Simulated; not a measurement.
# AgAu (P4/mmm): notebook, part 2 of 2

## Step 4: Relaxation of cell and atoms, r2SCAN+D3(BJ)-ATM

File input.yaml:

```yaml
crystal:
  lattice:
    - [2.918, 0.0, 0.0]
    - [0.0, 2.918, 0.0]
    - [0.0, 0.0, 4.18952]
  atoms:
    - { symbol: Ag, position: [0.0, 0.0, 0.0] }
    - { symbol: Au, position: [0.5, 0.5, 0.5] }
hamiltonian:
  xc: r2scan
  pseudopotentials: { kind: paw }
  dispersion: d3bjatm
kpoints:
  mp_grid: { grid: [9, 9, 6] }
scf:
  occupations: { method: fermi_dirac, width: 0.05 }
output:
  forces: true
  stress: true
  eigenvalues: true
relax:
  f_tol: 0.01
  max_steps: 40
  cell: { stress_tol: 0.05 }
```

Potentials or basis: built-in PAW.

Command:

```sh
$ dft run input.yaml --threads 2 --pin off --max-ram 5632MiB --backend cpu --events-out ev --progress --plain --runs-dir out
```

The program printed:

```text
Warning: RAYON_NUM_THREADS=2 ignored (pool sized by the plan → 2); use --threads N
Engine: dft, x86_64-unknown-linux-gnu
Pseudopotentials: kind: paw
Pseudopotential: Ag, paw, valence charge 19, recommended cutoff 500 eV (meta_gga), Ag.paw
Pseudopotential: Au, paw, valence charge 19, recommended cutoff 500 eV (meta_gga), Au.paw
Functional definition: r2SCAN
  parameter k0 = 0.174
  parameter k1 = 0.065
  parameter a1 = 4.9479
  exchange = r2scan_x(k0 = k0, k1 = k1, a1 = a1)
  correlation = r2scan_c
Crystal: 2 atoms, lattice volume = 35.673 Å³
Basis set: ecut = 500 eV, 919 PW (Γ), exchange–correlation on 96×96×128 points (64 copies of the dense FFT grid, shifted against one another)
Bands: 23, of which v1, the nominal top of the filled ones, is band 19 counted from 1 (18 counted from 0)
Symmetry: 16 space group operations
Space group: P4/mmm (ITA 123), of the structure as read, at distance tolerance 3.3e-5 Å
k-points: 60 of 486
Non-local potential: Ag, projectors of the file, l = 0: 3, l = 1: 2, l = 2: 2, l = 3: 1
Non-local potential: Au, projectors of the file, l = 0: 3, l = 1: 2, l = 2: 2, l = 3: 1
PAW form: soft (Blöchl's): semilocal exchange-correlation on the pseudo side does not see the compensation charge
PAW frozen core: Ag, regenerated for the run's functional (the file was generated under x = pbe(κ = 0.804, μ = 0.2195149727645171), c = pbe(β = 0.06672455060314922))
[... 101 lines left out ...]
  E_ewald      = -5818.444288
  E_disp       = -0.446403  (pairwise vdW)
  E_core_change = -0.685634  (= ΣΔE_core)
  E_smearing   = -0.003912  (= −TS)
  E_closure    = 0.000000  (closes the sum)
  Σ components = -20768.071969   (vs F -20768.071969, Δ=0.00e0)
--- Forces (eV/Å), atoms counted from 1 ---
  atom   1  Ag     0.00000000     0.00000000     0.00000000
  atom   2  Au    -0.00000000    -0.00000000     0.00000000
  max |Σ_I F_I| component: 6.11e-30 eV/Å
--- Stress (GPa, compression-positive) ---
       -0.018071       0.000000       0.000000
        0.000000      -0.018071       0.000000
        0.000000       0.000000       0.006779
  P = ⅓ Tr σ = -0.0098 GPa (-0.098 kbar)
--- Band table (eV; the first three rows and the last of 60) ---
  k-point 0: bands = ["-88.9519", "-75.8461", "-39.8269", "-39.7481", "-39.7481", "-38.4492", "-38.4321", "-38.4321", "9.6587", "11.7788", "11.9050", "13.5560", "13.7710", "13.7710", "14.8303", "14.9107", "16.1341", "16.2705", "16.2705", "19.9001", "24.9002", "29.8443", "29.8443"]
  k-point 1: bands = ["-88.9519", "-75.8461", "-39.8257", "-39.7479", "-39.7479", "-38.4510", "-38.4323", "-38.4323", "9.9376", "11.9069", "12.0013", "13.4310", "13.8907", "13.8907", "14.6969", "14.9454", "16.0550", "16.0550", "16.0927", "18.2827", "27.0041", "30.4023", "30.4023"]
  k-point 2: bands = ["-88.9519", "-75.8461", "-39.8233", "-39.7475", "-39.7475", "-38.4545", "-38.4328", "-38.4328", "10.6593", "12.2299", "12.2705", "13.1051", "14.2249", "14.2249", "14.4110", "15.0233", "15.5386", "15.5386", "15.9665", "16.0013", "30.7826", "31.9183", "31.9183"]
  k-point 59: bands = ["-88.9425", "-75.8334", "-39.8652", "-39.8648", "-39.7996", "-38.5175", "-38.5173", "-38.4393", "12.6184", "12.7258", "13.2895", "13.3576", "13.3778", "13.4274", "14.7025", "15.1763", "15.6591", "16.8002", "22.4200", "23.9968", "24.8137", "25.6754", "25.8789"]
--- Relaxed structure (5 steps of the walk, 4 accepted, 1 SCFs on fresh bases) ---
  F+E_penalty+E_count = -20768.07196932 eV   max|allowed force component| = 3.254e-30 eV/Å   (the final SCF, on the basis selected at the relaxed cell)
  cell:  # Å, volume = 34.3627 Å³
    - [2.8699374941973916, 4.26796485139551e-34, 0.0]
    - [4.26796485139551e-34, 2.8699374941973916, 0.0]
    - [0.0, 0.0, 4.17198270697604]
  atoms:
    - { symbol: Ag, position: [1.0570586622884449e-35, -2.5781918592401097e-37, 0.0] }
    - { symbol: Au, position: [0.5, 0.5, 0.49999999999999994] }
```

Wall time 13 s (2 threads of Intel Xeon Platinum 8488C (Sapphire Rapids), shared host); peak memory 0.53 GiB.

Results:

| Item | Value |
| --- | --- |
| Free energy | -20768.0720 eV |
| Relaxed volume | 17.18 Å³/atom |
| Relaxed cell | a = 2.870 Å, b = 2.870 Å, c = 4.172 Å, α = 90.00°, β = 90.00°, γ = 90.00° |
| Space group after relaxing (to 0.05 Å) | P4/mmm (No. 123) |
| Energy gained by relaxing | 10.3 meV/atom |
| Ionic steps | 5 |
| Pressure after relaxing | 0.0 GPa |
| Band gap on the k mesh | none (metal or under the smearing width) |

The path:
```csv
step,energy change (eV),largest force (eV/Å),volume (Å³)
1,0.0000,0.0000,35.67
2,-0.0206,0.0000,34.53
3,-0.0212,0.0000,34.34
4,-0.0212,0.0000,34.36
5,-0.0206,0.0000,34.36
```

Final structure:
```cif
data_structure
_symmetry_space_group_name_H-M 'P 1'
_symmetry_Int_Tables_number 1
_cell_length_a 2.8699
_cell_length_b 2.8699
_cell_length_c 4.1720
_cell_angle_alpha 90.000
_cell_angle_beta 90.000
_cell_angle_gamma 90.000
_cell_volume 34.36
loop_
_atom_site_label
_atom_site_type_symbol
_atom_site_fract_x
_atom_site_fract_y
_atom_site_fract_z
_atom_site_occupancy
Ag1 Ag 0.00000 0.00000 0.00000 1
Au1 Au 0.50000 0.50000 0.50000 1
```

Levels at points of the mesh, in eV from the Fermi level:
```
            k point  band 16  band 17  band 18  band 19  band 20  band 21  band 22  band 23
 (0.00, 0.00, 0.00)    -3.85    -2.63    -2.49    -2.49     1.14     6.14    11.08    11.08
(0.00, 0.00, -0.50)    -4.17    -3.70    -3.64    -3.64    -2.81    14.91    14.91    15.15
```

Caveat: the plane-wave basis is chosen anew once the cell has moved, so the energies of steps on either side of that aren't comparable; pairwise dispersion overbinds metals, which lowers pressure and volume; the PAW data sets come from PBE, with cores solved anew for the run's functional, which leaves a small shift of forces and pressure. The run has no spin-orbit coupling, so splittings on Au are missing.

## Step 5: Relaxation of cell and atoms, r2SCAN+D4

input.yaml: that of step 4 with these lines changed.

```diff
@@ -11,3 +11,3 @@
   pseudopotentials: { kind: paw }
-  dispersion: d3bjatm
+  dispersion: d4
 kpoints:
```

Command:

```sh
$ dft run input.yaml --threads 2 --pin off --max-ram 5632MiB --backend cpu --events-out ev --progress --plain --runs-dir out
```

It took 13 s on 2 threads of Intel Xeon Platinum 8488C (Sapphire Rapids), shared host; peak memory 0.52 GiB.

Results (log left out):

```yaml
Free_energy: -20768.0588 eV
Relaxed_volume: 17.14 Å³/atom
Relaxed_cell: a = 2.869 Å, b = 2.869 Å, c = 4.166 Å, α = 90.00°, β = 90.00°, γ = 90.00°
Space_group_after_relaxing_to_0.05_Å: P4/mmm (No. 123)
Energy_gained_by_relaxing: 11.5 meV/atom
Ionic_steps: 5
Pressure_after_relaxing: 0.0 GPa
Band_gap_on_the_k_mesh: none (metal or under the smearing width)
```

The path:
```csv
step,energy change (eV),largest force (eV/Å),volume (Å³)
1,0.0000,0.0000,35.67
2,-0.0230,0.0000,34.47
3,-0.0237,0.0000,34.25
4,-0.0237,0.0000,34.28
5,-0.0230,0.0000,34.28
```

Final structure:
```xyz
2
Lattice="2.8686 0.0000 0.0000 0.0000 2.8686 0.0000 0.0000 0.0000 4.1658" Properties=species:S:1:pos:R:3 pbc="T T T"
Ag    0.0000    0.0000    0.0000
Au    1.4343    1.4343    2.0829
```

Levels at points of the mesh, in eV from the Fermi level:
```
            k point  band 16  band 17  band 18  band 19  band 20  band 21  band 22  band 23
 (0.00, 0.00, 0.00)    -3.86    -2.63    -2.49    -2.49     1.14     6.17    11.08    11.08
(0.00, 0.00, -0.50)    -4.17    -3.70    -3.65    -3.65    -2.82    14.93    14.93    15.18
```

Caveat: the plane-wave basis is chosen anew once the cell has moved, so the energies of steps on either side of that aren't comparable; pairwise dispersion overbinds metals, which lowers pressure and volume; the PAW data sets come from PBE, with cores solved anew for the run's functional, which leaves a small shift of forces and pressure. The run has no spin-orbit coupling, so splittings on Au are missing.

## Step 6: Overview

```csv
level,gap on the mesh (eV),pressure (GPa),relaxed volume (Å³/atom)
r2SCAN,none,0.0,17.37
r2SCAN+D3(BJ),none,0.0,17.01
r2SCAN+D3(BJ)-ATM,none,0.0,17.18
r2SCAN+D4,none,0.0,17.14
```

Alike in all rows: task relaxation of cell and atoms; potentials or basis built-in PAW; no spin polarisation; cell relaxed; k mesh 9 × 9 × 6; cutoff (eV) 500; smearing fermi-dirac 0.05 eV.

Caveats: the plane-wave basis is chosen anew once the cell has moved, so the energies of steps on either side of that aren't comparable; the PAW data sets come from PBE, with cores solved anew for the run's functional, which leaves a small shift of forces and pressure; pairwise dispersion overbinds metals, which lowers pressure and volume (some runs); the dispersion damping was fitted for another functional or another form of the correction (some runs).

Absolute energies hang on the potentials; compare differences alone.
